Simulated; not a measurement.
## Relaxing BiCl₃

The calculation used DFT PBE, scalar-relativistic, plane waves, PAW.

BiCl₃ was placed on the anti-Na3As structure type (P6_3/mmc, No. 194), with Bi in place of As, Cl in place of Na, at a guessed volume.

Input of the last, converged step (default PAW datasets):

```yaml
crystal:
  lattice:
    - [5.0706681897, 0.0, 0.0]
    - [-2.5353340948, 4.3913274664, 0.0]
    - [0.0, 0.0, 8.6847986989]
  atoms:
    - { symbol: Bi, position: [0.3333333333, 0.6666666667, 0.25] }
    - { symbol: Bi, position: [0.6666666667, 0.3333333333, 0.75] }
    - { symbol: Cl, position: [0.0, 0.0, 0.25] }
    - { symbol: Cl, position: [0.0, 0.0, 0.75] }
    - { symbol: Cl, position: [0.3333333333, 0.6666666667, 0.5733056299] }
    - { symbol: Cl, position: [0.6666666667, 0.3333333333, 0.0733056299] }
    - { symbol: Cl, position: [0.3333333333, 0.6666666667, 0.9266943701] }
    - { symbol: Cl, position: [0.6666666667, 0.3333333333, 0.4266943701] }
basis:
  ecutwfc: 420
kpoints:
  mp_grid: { grid: [6, 6, 4] }
hamiltonian:
  xc: pbe
scf:
  occupations: { method: gaussian, width: 0.02 }
output:
  forces: true
  stress: true
  eigenvalues: true
relax:
  adjacent_minimum: "off"
  f_tol: 0.01
  max_steps: 80
  cell: { stress_tol: 0.05 }
```

Launched as:

```bash
dft run input.yaml --threads 1 --pin off --max-ram 2560MiB --backend cpu --events-out ev --progress --plain --runs-dir out
```

It took 47 s on 1 thread of Arm Neoverse V1, on a shared host, peak memory 0.48 GiB.

End of the output:

```
SCF converged after 4 iterations
Free energy (F): -31275.798717 eV
Harris-Foulkes:  -31275.798717 eV  (|F-HF|=4.07e-10)
Internal energy: -31275.798717 eV  (E = F + TS)
E sigma→0 (E₀):  -31275.798717 eV
Fermi energy:    6.602922 eV
--- Per-component energies (eV) ---
  E_band       = -337.330927
  E_kinetic    = 1562.614615
  E_local      = -4420.750515  (includes V_loc(G=0)·N_el)
  E_nonlocal   = 1298.116694
  E_hartree    = 1397.579955
  E_xc         = -945.041703
  E_vxc        = -1019.591481  (∫ρ·V_xc dr)
  E_paw        = -25280.366118  (= ΣΔE_a)
  E_vpaw       = -552.879605  (= ΣTr[D̂ρ^β])
  E_aug_tail   = -0.000306  (compensation charges beyond the density's cutoff)
  E_ewald      = -4887.951339
  E_smearing   =  0.000000  (= −TS)
  E_closure    =  0.000000  (closes the sum)
  Σ components = -31275.798717   (vs F -31275.798717, Δ=0.00e0)
--- Forces (eV/Å), atoms counted from 1 ---
  atom   1  Bi     0.00000000     0.00000000     0.00000000
  atom   2  Bi     0.00000000     0.00000000     0.00000000
  atom   3  Cl     0.00000000     0.00000000     0.00000000
  atom   4  Cl     0.00000000     0.00000000     0.00000000
  atom   5  Cl     0.00000000     0.00000000     0.00156762
  atom   6  Cl     0.00000000     0.00000000     0.00156762
  atom   7  Cl     0.00000000     0.00000000    -0.00156762
  atom   8  Cl     0.00000000     0.00000000    -0.00156762
  max |Σ_I F_I| component: 2.31e-17 eV/Å
--- Stress (GPa, compression-positive) ---
        0.012572       0.000000       0.000000
        0.000000       0.012572       0.000000
        0.000000       0.000000       0.010087
  P = ⅓ Tr σ = 0.0117 GPa (0.117 kbar)
--- Relaxed structure (3 steps of the walk, 3 accepted, 1 SCFs on fresh bases) ---
  F+E_penalty+E_count = -31275.79871714 eV   max|allowed force component| = 1.568e-3 eV/Å   (the final SCF, on the basis selected at the relaxed cell)
  cell:  # Å, volume = 192.8836 Å³
    - [5.074326, 0.000000, 0.0]
    - [-2.537163, 4.394496, 0.0]
    - [0.0, 0.0, 8.649835]
  atoms:
    - { symbol: Bi, position: [0.333333, 0.666667, 0.250000] }
    - { symbol: Bi, position: [0.666667, 0.333333, 0.750000] }
    - { symbol: Cl, position: [0.000000, 0.000000, 0.250000] }
    - { symbol: Cl, position: [0.000000, 0.000000, 0.750000] }
    - { symbol: Cl, position: [0.333333, 0.666667, 0.574134] }
    - { symbol: Cl, position: [0.666667, 0.333333, 0.074134] }
    - { symbol: Cl, position: [0.333333, 0.666667, 0.925866] }
    - { symbol: Cl, position: [0.666667, 0.333333, 0.425866] }
```

Absolute energies hang on the potentials; compare differences alone.

The result has space group P6_3/mmc (No. 194). Bi has 5 Cl at 2.80–2.93 Å and 6 Cl at 3.30 Å; around Cl on Wyckoff site b (2 atoms of the primitive cell) lie 3 Bi at 2.93 Å and 6 Cl at 3.30 Å; around Cl on Wyckoff site f (4 atoms of the primitive cell) lie 1 Bi at 2.80 Å, 7 Cl at 3.04–3.30 Å and 3 Bi at 3.30 Å.

Against the elements it lies at -0.754 eV/atom. Energies over the elements count from the elements' standard structures at the same level (Cl₂ as a molecule), with no empirical corrections.

Spin–orbit coupling is left out.

Symmetry constrained the relaxation, so the result can be a saddle point.